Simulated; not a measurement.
MgI₂, CdI2 type, relaxed with r2SCAN+rVV10, was run under altered settings. All numbers are computed, without spin polarisation but where a row says otherwise.

```
Mg I
1.0
     4.15721    0.00000    0.00000
    -2.07861    3.60025    0.00000
     0.00000    0.00000    6.87333
Mg I
1 2
Direct
  0.00000 0.00000 0.00000
  0.33333 0.66667 0.24262
  0.66667 0.33333 0.75738
```

The base run's other keys:
```yaml
kpoints:
  mp_grid: { grid: [6, 6, 2] }
hamiltonian:
  xc: hse06
scf:
  occupations: { method: fixed }
  n_extra_bands: 4
```

It takes 15 iterations with 1973 plane waves at 420 eV and 14 k points, and leaves a mean stress of +0.42 GPa. The gap over this mesh is 4.503 eV. It ran on 4 threads of Arm Neoverse N1, on a shared host.

Outcomes, with energy and stress as changes against the base:
```csv
setting,outcome,ΔF (meV/atom),Δ mean stress (GPa),gap on the mesh (eV),iterations,wall time
hamiltonian.xc: wpbeh,converged,–,+0.3,4.476,15,32 s
hamiltonian.xc: pbe0,converged,–,0.0,5.215,16,31 s
"PBE hybrid, exx coeff 0.1, omega 0.2078 1/Å",converged,–,+0.4,3.920,11,26 s
"PBE hybrid, exx coeff 0.75, omega 0.2078 1/Å",converged,–,-1.3,6.545,23,42 s
scf.eigensolver.kind: dense,cut off,–,–,–,4,2.7 min
```
A dash marks a value that wasn't obtained or can't be compared. «Cut off» means the job's short time limit, which needn't be the setting's fault. Stress is positive in compression. The base took 32 s. The base's mesh is coarse for a hybrid, so its own values aren't converged.

- hamiltonian.xc: wpbeh. The mean stress moves by +0.3 GPa and the gap on the mesh by -0.027 eV (to 4.476). It's another functional on the same cell, so totals aren't comparable.
- hamiltonian.xc: pbe0. The mean stress moves by 0.0 GPa and the gap on the mesh by +0.712 eV (to 5.215). It's another functional on the same cell, so totals aren't comparable.
- PBE hybrid, exx coeff 0.1, omega 0.2078 1/Å. That is 10 % exact exchange, screened with ω = 0.2078 1/Å, against HSE06's 25 % screened at 0.208 1/Å. The mean stress moves by +0.4 GPa and the gap on the mesh by -0.583 eV (to 3.920). Totals of different functionals aren't comparable.
- PBE hybrid, exx coeff 0.75, omega 0.2078 1/Å. That is 75 % exact exchange, screened with ω = 0.2078 1/Å, against HSE06's 25 % screened at 0.208 1/Å. The mean stress moves by -1.3 GPa and the gap on the mesh by +2.042 eV (to 6.545). Totals of different functionals aren't comparable.
- scf.eigensolver.kind: dense. It was cut off at its time limit, after 4 iterations (the base needs 15).

Spin-orbit coupling is left out, which matters wherever the heavy atoms make up the band edges.

The stress of a hybrid is loosely converged in these runs.

The meshes of the hybrids are coarse, so their gaps aren't converged to the digits shown.
